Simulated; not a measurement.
## H started in the widest void in wurtzite CdSe, 97 atoms, charge +1

All numbers come from an electronic-structure code (PAW, plane waves, no spin–orbit coupling) at the single k point (¼, ¼, ¼) without its symmetry partners. The atoms were relaxed with PBEsol in a fixed cell; other functionals are single points on those atoms unless said otherwise. The valence top and gap of the host come from its small cell on a dense mesh, with the band extrema sought between the mesh points, lined up by the mean potential, PBEsol gap 0.54 eV, HSE06 gap 1.61 eV. The charge correction uses an assumed dielectric constant of 9.5.

Relaxed structure:

```xyz
97
Lattice="12.9067 0.0000 0.0000 0.0000 14.9033 0.0000 0.0000 0.0000 14.0415" Properties=species:S:1:pos:R:3 pbc="T T T"
Cd    0.0008    2.4716   14.0351
Cd    0.0127    2.4838    6.9931
Cd    4.3070    2.4708   14.0334
Cd    4.2931    2.4829    6.9944
Cd    2.1534    6.1929   14.0352
Cd    2.1533    6.1994    7.0126
Cd    0.0296    9.9266    0.0220
Cd    0.0025    9.9322    6.9844
Cd    8.6062    2.4748   14.0293
Cd    8.6064    2.4965    7.0180
Cd    6.4496    6.1688   14.0407
Cd    6.4411    6.1927    7.0035
Cd    4.2770    9.9254    0.0220
Cd    4.3014    9.9321    6.9837
Cd    2.1545   13.6603    0.0045
Cd    2.1529   13.6651    7.0123
Cd   10.7635    6.1676   14.0412
Cd   10.7704    6.1942    7.0058
Cd    8.6055    9.8816   14.0340
Cd    8.6049    9.9567    6.8049
Cd    6.4311   13.6762    0.0296
Cd    6.4427   13.6817    6.9605
Cd   10.7837   13.6761    0.0300
Cd   10.7702   13.6826    6.9614
Cd    2.1528    1.2416    3.4930
Cd    2.1513    1.2216   10.5415
Cd    0.0061    4.9615    3.4945
Cd    0.0231    4.9384   10.5244
Cd    6.4554    1.2555    3.5013
Cd    6.4242    1.2634   10.5110
Cd    4.2982    4.9605    3.4929
Cd    4.2817    4.9330   10.5242
Cd    2.1522    8.6763    3.5105
Cd    2.1513    8.6798   10.5223
Cd    0.0105   12.4188    3.5068
Cd    0.0355   12.4082   10.5736
Cd   10.7563    1.2561    3.5008
Cd   10.7907    1.2715   10.5144
Cd    8.6054    4.9577    3.5068
Cd    8.6058    4.9452   10.5301
Cd    6.4444    8.6756    3.4706
Cd    6.2687    8.6113   10.6039
Cd    4.2951   12.4186    3.5064
Cd    4.2723   12.4073   10.5740
Cd   10.7663    8.6760    3.4701
Cd   10.9375    8.6169   10.6080
Cd    8.6062   12.4224    3.4726
Cd    8.6105   13.0102   10.7337
Se    0.0029    2.4797    2.6258
Se    0.0272    2.4734    9.6309
Se    4.3038    2.4788    2.6245
Se    4.2803    2.4671    9.6321
Se    2.1527    6.2044    2.6249
Se    2.1541    6.2045    9.6482
Se    0.0111    9.9348    2.6464
Se    0.0260    9.9529    9.6300
Se    8.6062    2.4812    2.6215
Se    8.6065    2.4622    9.6539
Se    6.4561    6.1918    2.6282
Se    6.4399    6.1684    9.6473
Se    4.2945    9.9345    2.6464
Se    4.2761    9.9529    9.6288
Se    2.1534   13.6597    2.6351
Se    2.1545   13.6524    9.6510
Se   10.7561    6.1917    2.6285
Se   10.7713    6.1728    9.6498
Se    8.6059    9.9303    2.6256
Se    8.6019    9.5416    9.5101
Se    6.4475   13.6667    2.6523
Se    6.4007   13.6607    9.6170
Se   10.7663   13.6670    2.6528
Se   10.8170   13.6692    9.6181
Se    2.1518    1.2333    6.1290
Se    2.1522    1.2314   13.1680
Se    0.0071    4.9647    6.1309
Se    0.0062    4.9511   13.1553
Se    6.4572    1.2618    6.1378
Se    6.4574    1.2302   13.1478
Se    4.2954    4.9631    6.1296
Se    4.2983    4.9509   13.1552
Se    2.1506    8.6827    6.1449
Se    2.1519    8.6761   13.1547
Se    0.0062   12.4184    6.1442
Se    0.0017   12.4073   13.1890
Se   10.7533    1.2619    6.1374
Se   10.7548    1.2313   13.1500
Se    8.6054    4.9748    6.1448
Se    8.6054    4.9569   13.1585
Se    6.4352    8.6742    6.1124
Se    6.4329    8.6753   13.1997
Se    4.2973   12.4182    6.1434
Se    4.3048   12.4064   13.1891
Se   10.7730    8.6751    6.1124
Se   10.7774    8.6753   13.2027
Se    8.6058   12.4557    6.1210
Se    8.6067   12.4115   13.2273
H     8.6107    8.1205    9.0662
```

Chemical potentials μ are those of reference phases of the elements at zero temperature by the same functional (the usual solids, diamond for C, grey Sn, and the molecules H2, N2, O2, F2, Cl2, Br2 and S8).

```csv
functional,E(defect) − E(host) − Σ nμ + q·E_VBM (eV),monopole (eV),alignment (eV),formation energy at E_F = VBM (eV),moment (μB),"wall time, shared host"
PBEsol,0.14,0.15,-0.03,0.26,0 (no spin),51 s on NVIDIA GB300 (relaxation)
```

Problem. Estimate the formation energy and moment that HSE06 gives on these atoms.

Solution. -0.02 eV at E_F = VBM (-0.14 eV before the monopole term 0.15 eV and the alignment -0.03 eV), moment 0 (no spin).

HSE06 one-electron levels near the gap (the ten most localised at most), from the host's valence top, not corrected for the charge's images:

| level (eV) | spin | filling | atoms sharing it | element of the atom with most weight |
| --- | --- | --- | --- | --- |
| -0.15 | both | 2.00 | 64.2 | spread |
| -0.08 | both | 2.00 | 62.2 | spread |

All elements are taken at their own reference at once; growth conditions shift these energies, within the limits that competing phases set.

One k point and a cell of this size can leave errors of several tenths of an eV in such numbers.
